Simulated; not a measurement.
## Trial structures of Nd3BeCl: starts and ends

The calculation used DFT PBE, scalar-relativistic, plane waves, PAW, and for the lanthanide a 4f-in-core norm-conserving potential. All cells share a 660 eV cutoff and Γ-centred k meshes spaced at most about 0.3 Å⁻¹ (about 0.25 or finer for metals, 2π included). No spin polarisation in the final relaxations.

Each guess was relaxed in cell and atoms at zero pressure, within the symmetry of its start. All energies are static (0 K, no zero-point motion). Coordination counts Be or Nd atoms around Cl (for each partner element, those within 1.25 times its shortest distance or 1.15 times the sum of covalent radii, where it is the nearest in units of that sum or under 1.3; the shortest distance is added where it exceeds 1.18 times the sum of covalent radii).

```csv
guess,made from,start group,V start (Å³/atom),end group,V end (Å³/atom),coordination at the end,gap on mesh (eV),E over the lowest end (meV/atom)
1,Pr3InO type,Pm-3m,24.7,?,?,?,?,?
2,BaCO3 type,R32,28.0,R32,32.2,Cl 3,0,121
3,random cell,P4/mmm,28.8,P4/mmm,35.3,Cl 4,0,0
4,Mn3RhN type,Pm-3m,23.7,Pm-3m (antiperovskite),29.7,Cl 6,0,111
```

Guess 1 as it starts:

```cif
data_structure
_symmetry_space_group_name_H-M 'P 1'
_symmetry_Int_Tables_number 1
_cell_length_a 4.9781
_cell_length_b 4.9781
_cell_length_c 4.9781
_cell_angle_alpha 90.000
_cell_angle_beta 90.000
_cell_angle_gamma 90.000
_cell_volume 123.36
loop_
_atom_site_label
_atom_site_type_symbol
_atom_site_fract_x
_atom_site_fract_y
_atom_site_fract_z
_atom_site_occupancy
Nd1 Nd 0.50000 0.00000 0.50000 1
Nd2 Nd 0.50000 0.50000 0.00000 1
Nd3 Nd 0.00000 0.50000 0.50000 1
Be1 Be 0.50000 0.50000 0.50000 1
Cl1 Cl 0.00000 0.00000 0.00000 1
```

Question: Fill in the missing row: what does this guess relax into, and where does it rank?

Answer: It ends in the antiperovskite type, space group Pm-3m (No. 221), with a = 5.428 Å, 32.0 Å³/atom and no gap. It lies 265 meV/atom over the lowest end, above guess 2 and so the highest of the set. Counting Be or Nd atoms around Cl, this end has Cl 12 from 3.8 Å and the lowest (guess 3) has Cl 4.

```
Nd Be Cl
1.0
     5.42784    0.00000    0.00000
     0.00000    5.42784    0.00000
     0.00000    0.00000    5.42784
Nd Be Cl
3 1 1
Direct
  0.50000 0.00000 0.50000
  0.50000 0.50000 0.00000
  0.00000 0.50000 0.50000
  0.50000 0.50000 0.50000
  0.00000 0.00000 0.00000
```

The zero of energy is the elements' standard structures at the same level (Cl₂ as a molecule); no fitted shifts are applied.

Question: Is the lowest end bound against the elements?

Answer: Yes: its formation energy is −0.20 eV/atom. It lies below the elements, which doesn't yet make it stable against other compounds or structures.

For metals, differences of a few meV/atom aren't resolved. Cells relaxed within their symmetry can be saddle points. A lower structure may well exist outside this small set. Some candidate types were left out of the draw beforehand, so a known form may be missing.

The lanthanide is trivalent by construction, without f bands, f moments or other valences. The reference runs of the other elements, and any phases without the lanthanide, used 420 eV, which shifts energies against them by under 10 meV/atom. The lanthanide's reference is the lowest of its hcp, dhcp and fcc cells.

Run times: 4 of the runs behind this (PBE cell relaxation; inputs of 5 atoms) took 2.1 to 4.6 min of wall time each, on one thread of Intel Xeon at 2.5 GHz (Skylake/Cascade Lake). Launch command: `dft run input.yaml --threads 1 --pin off --max-ram 2560MiB --backend cpu --events-out ev --progress --plain --runs-dir out`. The hosts were shared, and the program was a development build.
